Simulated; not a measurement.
Method: DFT PBE, scalar-relativistic, plane waves, PAW. All cells share a 420 eV cutoff and Γ-centred k meshes spaced at most about 0.3 Å⁻¹ (about 0.25 or finer for metals, 2π included). Spin is collinear in cells that carry moments; the others ran without spin or lost their moments.

Each guess is relaxed in cell and atoms at zero pressure, on a coarse mesh first where it starts far from rest and then on a converged one. The steps can't lower the symmetry of the start, but it can rise. Energies are static (0 K, no zero-point motion).

Two unrelaxed guesses for C₄N:

Guess 1.

Space group P-3m1 (No. 164). a = 2.705 Å, b = 2.705 Å, c = 8.697 Å, α = 90.00°, β = 90.00°, γ = 120.00°
```json
{"atom": "C", "site": "2d", "symmetry": "3m.", "x": "0.3333", "y": "0.6667", "z": "0.8659"}
{"atom": "C", "site": "2d", "symmetry": "3m.", "x": "0.3333", "y": "0.6667", "z": "0.3768"}
{"atom": "N", "site": "1a", "symmetry": "-3m.", "x": "0.0000", "y": "0.0000", "z": "0.0000"}
```

Guess 2.

Space group Cmmm (No. 65). a = 6.183 Å, b = 6.492 Å, c = 2.776 Å, α = 90.00°, β = 90.00°, γ = 90.00°
```json
{"atom": "C", "site": "4j", "symmetry": "m2m", "x": "0.5000", "y": "0.6894", "z": "0.5000"}
{"atom": "C", "site": "4g", "symmetry": "2mm", "x": "0.2852", "y": "0.0000", "z": "0.0000"}
{"atom": "N", "site": "2a", "symmetry": "mmm", "x": "0.0000", "y": "0.0000", "z": "0.0000"}
```

Question: Where do they end, and which end is lower?

Answer: Guess 1 ends lower, by 1.26 eV/atom. Guess 1: P-3m1 at 11.0 Å³/atom → P6/mmm at 11.8 Å³/atom; Guess 2: Cmmm at 11.1 Å³/atom → Cmmm at 10.6 Å³/atom. Counting C atoms around N (those within 1.25 times the shortest such distance or 1.15 times the sum of covalent radii; a plus sign parts nearer from farther groups; the shortest distance is added where it is long for a bond), the end of guess 1 has N 12+12 from 3.9 Å and the end of guess 2 has N 2. The end of guess 1 holds C–C nets (shortest 1.41 Å); the end of guess 2 holds C–C pairs (shortest 1.41 Å). End of guess 1. Conventional cell: a = 2.441 Å, c = 11.476 Å. C has 3 C at 1.41 Å; around N lie 6 N at 2.44 Å (long contacts). End of guess 2. Conventional cell: a = 4.761 Å, b = 8.737 Å, c = 2.556 Å. Around C on a site of symmetry m2m lie 1 C at 1.41 Å and 4 C at 1.84 Å; around C on a site of symmetry 2mm lie 1 N at 1.25 Å and 4 C at 1.84 Å; around N lie 2 C at 1.25 Å.

Ends held by symmetry can be saddle points. Neither end is the lowest form computed: that has space group C2/m (No. 12) and lies 158 meV/atom below the better end. Even the lowest of the cells shown lies +1.03 eV/atom against the elements. No dispersion correction is applied, so the spacing and binding between layers, chains or molecules are poorly described (P6/mmm, Cmmm), and this can change margins and order among such cells. In Cmmm an odd number of electrons in the primitive cell allows no gap without spin; a larger cell or a magnetic state could open one. The magnetic state reached may not be the lowest. Some types were kept out of the candidates beforehand, so the set may lack a known form.
